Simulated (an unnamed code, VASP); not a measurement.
# Co8C (C/Co(0001)): VASP beside the unnamed code, part 2 of 3

Wanted: the spread between two codes on one cell, functional and k mesh. Of the first pair: The structure shown is the start of the unnamed-code relaxation below; VASP solves that cell, so the two are compared at the walk's first step.

VASP 6.6.1 and the unnamed code.

So far: Set-up; the unnamed code: relaxation, PBE.

### 3. VASP: single point, PBE, start cell, pair 1

Level of this step: PBE, spin-polarised from a ferromagnetic start; plane waves and PAW (Co, C) (VASP).

The same cell, functional, mesh and smearing now go to VASP, with its own data sets.

Lines of VASP's logs that name or quote its potential files are left out.

Input file INCAR:

```
SYSTEM = Co8C
PREC = Accurate
ENCUT = 520
EDIFF = 1E-06
NELM = 200
ISMEAR = -1
SIGMA = 0.1
LREAL = .FALSE.
ALGO = Normal
GGA = PE
NBANDS = 117
ISPIN = 2
MAGMOM = 1.82 1.75 1.77 0.56 1.82 1.76 1.68 0.9 1.82 1.75 1.77 0.56 1.82 1.76 1.68 0.9 -0.1 -0.1
LASPH = .TRUE.
LMAXMIX = 4
LORBIT = 11
LWAVE = .FALSE.
LCHARG = .FALSE.
ISIF = 2
LDIPOL = .TRUE.
IDIPOL = 3
DIPOL = 0.5 0.5 0.491
LVHAR = .TRUE.
GGA_COMPAT = .FALSE.
NELMDL = -8
KPAR = 4
```

Input file POSCAR:

```
Co8C
1.0
    5.0200000000      0.0000000000      0.0000000000
    2.5100000000      4.3474475270      0.0000000000
    0.0000000000      0.0000000000     25.5193788030
Co C
16 2
Direct
    0.3333333536      0.3333332929      0.3526731614
    0.0000000001      0.0000000000      0.4324403852
    0.3333333536      0.3333332929      0.5125915133
    0.0000000001      0.0000000000      0.5888247169
    0.3333333264      0.8333333473      0.3526731614
    0.9999999728      0.5000000544      0.4324403852
    0.3333333264      0.8333333473      0.5125915133
    0.9999999728      0.5000000544      0.5888247169
    0.8333333536      0.3333332929      0.3526731614
    0.5000000000      0.0000000000      0.4324403852
    0.8333333536      0.3333332929      0.5125915133
    0.5000000000      0.0000000000      0.5888247169
    0.8333333264      0.8333333473      0.3526731614
    0.4999999728      0.5000000544      0.4324403852
    0.8333333264      0.8333333473      0.5125915133
    0.4999999728      0.5000000544      0.5888247169
    0.1666666193      0.1666667615      0.6473268463
    0.6666666193      0.1666667615      0.6473268463
```

Input file KPOINTS:

```
Automatic mesh
0
Gamma
6 6 1
0 0 0
```

The projector-augmented-wave data sets are Co and C (PBE family, release 64).

Started as:

```console
$ mpirun -np 4 vasp_std
```

Numbers of over 12 decimals in the logs are rounded to 6 here.

The program printed:

```text
[banner, memory and clock lines left out]
running    4 mpi-ranks, on    1 nodes
 distrk:  each k-point on    1 cores,    4 groups
 distr:  one band on    1 cores,    1 groups

 POSCAR found type information on POSCAR CoC
 POSCAR found :  2 types and      18 ions
|                                                                             |
|               ----> ADVICE to this user running VASP <----                  |
|                                                                             |
|     You have a (more or less) 'large supercell' and for larger cells it     |
|     might be more efficient to use real-space projection operators.         |
|     Therefore, try LREAL= Auto in the INCAR file.                           |
|     Mind: For very accurate calculation, you might also keep the            |
|     reciprocal projection scheme (i.e. LREAL=.FALSE.).                      |
|                                                                             |

 LDA part: xc-table for (Slater+PW92), standard interpolation
 POSCAR, INCAR and KPOINTS ok, starting setup
 FFT: planning ... GRIDC
 FFT: planning ... GRID_SOFT
 FFT: planning ... GRID
 WAVECAR not read
 entering main loop
       N       E                     dE             d eps       ncg     rms          rms(c)
DAV:   1     0.120976384614E+04    0.12098E+04   -0.63153E+04  6084   0.130E+03
DAV:   2    -0.146372431733E+02   -0.12244E+04   -0.11376E+04  6084   0.307E+02
DAV:   3    -0.131495891802E+03   -0.11686E+03   -0.10151E+03  6718   0.130E+02
DAV:   4    -0.140971316338E+03   -0.94754E+01   -0.88158E+01  8008   0.315E+01
DAV:   5    -0.141249003246E+03   -0.27769E+00   -0.27641E+00  7056   0.528E+00
DAV:   6    -0.141257616637E+03   -0.86134E-02   -0.86128E-02  7307   0.824E-01
DAV:   7    -0.141258048648E+03   -0.43201E-03   -0.43201E-03  8728   0.184E-01
DAV:   8    -0.141258067220E+03   -0.18572E-04   -0.18572E-04  8357   0.316E-02    0.456E+01
DAV:   9    -0.244384036596E+03   -0.10313E+03   -0.21626E+02  7864   0.194E+02    0.863E+01
DAV:  10    -0.248526652526E+03   -0.41426E+01   -0.16895E+02  8625   0.173E+02    0.111E+02
DAV:  11    -0.135853831011E+03    0.11267E+03   -0.11981E+02  7843   0.868E+01    0.476E+01
DAV:  12    -0.149582011013E+03   -0.13728E+02   -0.60720E+01  7796   0.110E+02    0.668E+01
DAV:  13    -0.146898090900E+03    0.26839E+01   -0.75879E+01  8163   0.102E+02    0.743E+01
DAV:  14    -0.127089780463E+03    0.19808E+02   -0.37957E+01  7630   0.604E+01    0.447E+01
[...]
DAV:  47    -0.120052099817E+03   -0.14054E-02   -0.15209E-05  6343   0.192E-02    0.144E-02
DAV:  48    -0.120052717830E+03   -0.61801E-03   -0.47043E-06  5598   0.122E-02    0.861E-03
DAV:  49    -0.120052890555E+03   -0.17272E-03   -0.13209E-06  4477   0.804E-03    0.796E-03
DAV:  50    -0.120053017367E+03   -0.12681E-03   -0.98102E-07  4273   0.697E-03    0.490E-03
DAV:  51    -0.120053084254E+03   -0.66887E-04   -0.42802E-07  4273   0.491E-03    0.241E-03
DAV:  52    -0.120053118989E+03   -0.34735E-04   -0.24557E-07  4069   0.368E-03    0.128E-03
DAV:  53    -0.120053126279E+03   -0.72903E-05   -0.18034E-07  4126   0.218E-03    0.131E-03
DAV:  54    -0.120053126888E+03   -0.60890E-06   -0.40975E-08  3919   0.156E-03
   1 F= -.12005313E+03 E0= -.11972506E+03  d E =-.656137E+00  mag=    24.9592
```

OUTCAR, selected parts (step 3):

```text
ion  position               nearest neighbor table
   1  0.333  0.333  0.353-  10 2.50  14 2.50   6 2.50   5 2.51  13 2.51   9 2.51   9 2.51  13 2.51
                             5 2.51
   2  0.000  0.000  0.432-   9 2.50   5 2.50  13 2.50  11 2.51   7 2.51  15 2.51  14 2.51   6 2.51
                            10 2.51  10 2.51   6 2.51  14 2.51
   3  0.333  0.333  0.513-  12 2.43  16 2.43   8 2.43  10 2.51  14 2.51   6 2.51   7 2.51  15 2.51
                            11 2.51  11 2.51  15 2.51   7 2.51
   4  0.000  0.000  0.589-  17 2.08  18 2.08  11 2.43   7 2.43  15 2.43  16 2.51   8 2.51  12 2.51
                            12 2.51   8 2.51  16 2.51
   5  0.333  0.833  0.353-  14 2.50  10 2.50   2 2.50   1 2.51   9 2.51  13 2.51  13 2.51   9 2.51
                             1 2.51
   6  1.000  0.500  0.432-  13 2.50   9 2.50   1 2.50  15 2.51  11 2.51   3 2.51  10 2.51   2 2.51
                            14 2.51  14 2.51   2 2.51  10 2.51
   7  0.333  0.833  0.513-  16 2.43  12 2.43   4 2.43  14 2.51  10 2.51   2 2.51   3 2.51  11 2.51
                            15 2.51  15 2.51  11 2.51   3 2.51
   8  1.000  0.500  0.589-  17 2.08  15 2.43  11 2.43   3 2.43  12 2.51   4 2.51  16 2.51  16 2.51
                             4 2.51  12 2.51
   9  0.833  0.333  0.353-   2 2.50   6 2.50  14 2.50  13 2.51   5 2.51   1 2.51   1 2.51   5 2.51
                            13 2.51
  10  0.500  0.000  0.432-   1 2.50   5 2.50  13 2.50   3 2.51   7 2.51  15 2.51   6 2.51  14 2.51
                             2 2.51   2 2.51  14 2.51   6 2.51
  11  0.833  0.333  0.513-   4 2.43   8 2.43  16 2.43   2 2.51   6 2.51  14 2.51  15 2.51   7 2.51
                             3 2.51   3 2.51   7 2.51  15 2.51
  12  0.500  0.000  0.589-  17 2.08  18 2.08   3 2.43   7 2.43  15 2.43   8 2.51  16 2.51   4 2.51
                             4 2.51  16 2.51   8 2.51
  13  0.833  0.833  0.353-   6 2.50   2 2.50  10 2.50   9 2.51   1 2.51   5 2.51   5 2.51   1 2.51
                             9 2.51
  14  0.500  0.500  0.432-   5 2.50   1 2.50   9 2.50   7 2.51   3 2.51  11 2.51   2 2.51  10 2.51
                             6 2.51   6 2.51  10 2.51   2 2.51
  15  0.833  0.833  0.513-   8 2.43   4 2.43  12 2.43   6 2.51  10 2.51   2 2.51  11 2.51   3 2.51
                             7 2.51   7 2.51   3 2.51  11 2.51
  16  0.500  0.500  0.589-  18 2.08   7 2.43   3 2.43  11 2.43   4 2.51  12 2.51   8 2.51   8 2.51
                            12 2.51   4 2.51
  17  0.167  0.167  0.647-   8 2.08   4 2.08  12 2.08
  18  0.667  0.167  0.647-  16 2.08  12 2.08   4 2.08

  LATTYP: Found a hexagonal cell.
 ALAT       =     5.0200000000
 C/A-ratio  =     5.0835415942

 Subroutine GETGRP returns: Found  2 space group operations
 (whereof  2 operations were pure point group operations)

The static configuration has the point symmetry C_1h.

 Found     13 irreducible k-points:

   k-points           NKPTS =     13   k-points in BZ     NKDIM =     13   number of bands    NBANDS=    117

   dimension x,y,z NGX =    40 NGY =   40 NGZ =  192
   dimension x,y,z NGXF=    80 NGYF=   80 NGZF=  384

   ENCUT  =  520.0 eV  38.22 Ry    6.18 a.u.   9.33  9.33 47.45*2*pi/ulx,y,z

   NELECT =     152.0000    total number of electrons

 k-points in reciprocal lattice and weights: Automatic mesh
   0.00000000  0.00000000  0.00000000       0.028
   0.16666667  0.00000000  0.00000000       0.111
   0.00000000  0.16666667  0.00000000       0.056
   0.33333333  0.00000000  0.00000000       0.111
   0.00000000  0.33333333  0.00000000       0.056
   0.50000000  0.00000000  0.00000000       0.056
   0.00000000  0.50000000  0.00000000       0.028
   0.33333333  0.16666667  0.00000000       0.056
   0.16666667  0.33333333  0.00000000       0.111
   0.50000000  0.16666667  0.00000000       0.111
   0.33333333  0.50000000  0.00000000       0.111
  -0.16666667  0.33333333  0.00000000       0.111
  -0.33333333  0.33333333  0.00000000       0.056

 dipolmoment           0.000000      0.000000      0.185079 electrons x Angstroem

 average (electrostatic) potential at core
       1 -88.8535       2 -88.9561       3 -88.9807       4 -89.0084       5 -88.8522
       6 -88.9535       7 -89.0001       8 -88.9564       9 -88.8535      10 -88.9561
      11 -88.9807      12 -89.0084      13 -88.8522      14 -88.9535      15 -89.0001
      16 -88.9564      17 -55.9763      18 -55.9763

 E-fermi :  -0.3525

 spin component 1
 k-point     1 :       0.0000    0.0000    0.0000
  band No.  band energies     occupation
    ...
     84      -0.9137      0.99636
     85      -0.8891      0.99535
     86      -0.8219      0.99093
     87      -0.6611      0.95628
     88      -0.4502      0.72640
     89       0.0076      0.02655
     90       0.0081      0.02644
     91       0.6690      0.00004
     92       0.7705      0.00001
     93       0.7821      0.00001
    ...

 k-point     2 :       0.1667    0.0000    0.0000
  band No.  band energies     occupation
    ...
     84      -1.0245      0.99879
     85      -1.0132      0.99865
     86      -0.7963      0.98832
     87      -0.4262      0.67631
     88      -0.3929      0.59955
     89      -0.1944      0.17062
     90      -0.0817      0.06251
     91       0.4066      0.00050
     92       0.5834      0.00009
     93       0.7313      0.00002
    ...

 k-point     3 :       0.0000    0.1667    0.0000
  band No.  band energies     occupation
    ...
     84      -1.0021      0.99849
     85      -0.9931      0.99835
     86      -0.9209      0.99661
     87      -0.6090      0.92854
     88      -0.5630      0.89137
     89      -0.3378      0.46334
     90       0.1948      0.00418
     91       0.2149      0.00342
     92       0.6825      0.00003
     93       0.7203      0.00002
    ...

 k-point     4 :       0.3333    0.0000    0.0000
  band No.  band energies     occupation
    ...
     83      -1.2076      0.99981
     84      -1.1553      0.99967
     85      -1.0798      0.99931
     86      -1.0725      0.99925
     87      -0.9534      0.99755
     88      -0.2273      0.22226
     89       0.0202      0.02349
     90       0.2877      0.00165
     91       0.3554      0.00084
     92       0.5336      0.00014
    ...

 k-point     5 :       0.0000    0.3333    0.0000
  band No.  band energies     occupation
    ...
     85      -1.1157      0.99952
     86      -1.0814      0.99932
     87      -1.0352      0.99892
     88      -0.5975      0.92056
     89      -0.4981      0.81086
     90       0.1974      0.00407
     91       0.4477      0.00033
     92       0.7181      0.00002
     93       0.9690      0.00000
     94       1.2713      0.00000
    ...

 k-point     6 :       0.5000    0.0000    0.0000
  band No.  band energies     occupation
    ...
     84      -1.1964      0.99978
     85      -1.0776      0.99929
     86      -1.0776      0.99929
     87      -0.5511      0.87926
     88      -0.5511      0.87926
     89       0.2252      0.00309
     90       0.2252      0.00309
     91       0.6692      0.00004
     92       0.6692      0.00004
     93       0.9323      0.00000
    ...

  Total      -12.4952403    -11.6682484    -12.0355750      0.0000000      0.8076170      0.0000000
  in kB      -35.9457069    -33.5666566    -34.6233640      0.0000000      2.3233138      0.0000000
  external PRESSURE =     -34.7119092 kB  Pullay stress =       0.0000000 kB

  energy-cutoff  :      520.00
  volume of cell :      556.94
      direct lattice vectors                 reciprocal lattice vectors
     5.020000000  0.000000000  0.000000000     0.199203187 -0.115010014  0.000000000
     2.510000000  4.347447527  0.000000000     0.000000000  0.230020028  0.000000000
     0.000000000  0.000000000 25.519378803     0.000000000  0.000000000  0.039185907

 POSITION                                       TOTAL-FORCE (eV/Angst)
 -----------------------------------------------------------------------------------
      2.51000      1.44915      9.00000        -0.000000     -0.004133      0.456718
      0.00000      0.00000     11.03561        -0.000000     -0.018304     -0.329258
      2.51000      1.44915     13.08102        -0.000000      0.039638     -0.298067
      0.00000      0.00000     15.02644         0.000000      0.591154      2.453038
      3.76500      3.62287      9.00000        -0.000000      0.009823      0.451955
      6.27500      2.17372     11.03561        -0.000000      0.005326     -0.319166
      3.76500      3.62287     13.08102        -0.000000     -0.022561     -0.639053
      6.27500      2.17372     15.02644         0.000000     -0.881958      1.533375
      5.02000      1.44915      9.00000        -0.000000     -0.004133      0.456718
      2.51000      0.00000     11.03561        -0.000000     -0.018304     -0.329258
      5.02000      1.44915     13.08102        -0.000000      0.039638     -0.298067
      2.51000      0.00000     15.02644         0.000000      0.591154      2.453038
      6.27500      3.62287      9.00000        -0.000000      0.009823      0.451955
      3.76500      2.17372     11.03561        -0.000000      0.005326     -0.319166
      6.27500      3.62287     13.08102        -0.000000     -0.022561     -0.639053
      3.76500      2.17372     15.02644         0.000000     -0.881958      1.533375
      1.25500      0.72458     16.51938         0.000000      0.281016     -3.309543
      3.76500      0.72458     16.51938         0.000000      0.281016     -3.309543
 -----------------------------------------------------------------------------------
    total drift:                               -0.000001      0.000028      0.003845

  FREE ENERGIE OF THE ION-ELECTRON SYSTEM (eV)
  ---------------------------------------------------
  free  energy   TOTEN  =      -120.0531268884 eV

  energy  without entropy=     -119.3969898031  energy(sigma->0) =     -119.72505835

 vacuum level on the upper side and lower side of the slab         6.151         4.616

 total charge
# of ion       s       p       d       tot
------------------------------------------
    1        0.472   0.385   7.216   8.073
    2        0.476   0.499   7.244   8.219
    3        0.483   0.524   7.256   8.263
    4        0.483   0.547   7.304   8.334
    5        0.472   0.385   7.216   8.073
    6        0.477   0.499   7.244   8.220
    7        0.491   0.520   7.254   8.265
    8        0.473   0.468   7.268   8.208
    9        0.472   0.385   7.216   8.073
   10        0.476   0.499   7.244   8.219
   11        0.483   0.524   7.256   8.263
   12        0.483   0.547   7.304   8.334
   13        0.472   0.385   7.216   8.073
   14        0.477   0.499   7.244   8.220
   15        0.491   0.520   7.254   8.265
   16        0.473   0.468   7.268   8.208
   17        0.989   1.100   0.000   2.089
   18        0.989   1.100   0.000   2.089
--------------------------------------------------
tot          9.631   9.852 116.005 135.489

 magnetization (x)
# of ion       s       p       d       tot
------------------------------------------
    1       -0.009  -0.037   1.820   1.775
    2       -0.013  -0.049   1.774   1.712
    3       -0.013  -0.046   1.722   1.662
    4       -0.006  -0.039   1.153   1.108
    5       -0.009  -0.037   1.822   1.776
    6       -0.012  -0.049   1.764   1.703
    7       -0.009  -0.046   1.714   1.660
    8       -0.004  -0.022   1.468   1.442
    9       -0.009  -0.037   1.820   1.775
   10       -0.013  -0.049   1.774   1.712
   11       -0.013  -0.046   1.722   1.662
   12       -0.006  -0.039   1.153   1.108
   13       -0.009  -0.037   1.822   1.776
   14       -0.012  -0.049   1.764   1.703
   15       -0.009  -0.046   1.714   1.660
   16       -0.004  -0.022   1.468   1.442
   17       -0.005  -0.126   0.000  -0.131
   18       -0.005  -0.126   0.000  -0.131
--------------------------------------------------
tot         -0.159  -0.901  26.472  25.412

[... 6 further parts left out ...]
```

The magnetic state follows from one typed start and may not be the lowest.

### 4. Comparison

Known differences besides the potentials themselves: VASP starts from the moments at which the unnamed code ended; the data sets hold 280 valence electrons in the unnamed code (on its default PAW (the set named soft_2) files) and 152 in VASP; the cutoff is 420 eV in the unnamed code and 520 eV in VASP. Total energies have different zeros and are not compared.

Forces on 7 of the 18 atoms, those with the largest forces and the largest differences (eV/Å; atoms numbered as in POSCAR):

```
atom        unnamed x, y, z           VASP x, y, z
 Co4    0.000, 0.583, 2.497    0.000, 0.591, 2.453
 Co7  0.000, -0.020, -0.636  0.000, -0.023, -0.639
 Co8   0.000, -0.884, 1.569   0.000, -0.882, 1.533
Co12    0.000, 0.583, 2.497    0.000, 0.591, 2.453
Co16   0.000, -0.884, 1.569   0.000, -0.882, 1.533
 C17   0.000, 0.293, -3.331   0.000, 0.281, -3.310
 C18   0.000, 0.293, -3.331   0.000, 0.281, -3.310
```

The forces differ by 14 meV/Å r.m.s., which is 1.5 % of the r.m.s. force of 0.895 eV/Å (both taken over all components). Moments aren't recorded for both runs of this pair, so they may hold unlike magnetic states. Where the cell holds vacuum, a pressure given here is an average over it and none of the material.

### 5. The unnamed code: relaxation, PBE

This run makes the geometry at which the two programs are then compared.

The structure compared here is the end of the unnamed-code relaxation.

This is the run of step 2 again, met here at its other cell.

(Part 2 of 3 ends here.)

[Lines on the potential files, build, host, timing and source positions are cut from VASP's logs without a mark.]

[Logs are printed without paths, hosts, clocks, repeated set-up lines and the standing remarks that a program may print on its own settings, such as how far it seeks lower states.]

[Hosts, paths, dates, database ids (printed as entryN), source tags and the programs' standing remarks are cut or masked in the printed files.]

[VASP runs that did not converge can be left out without a line of their own.]
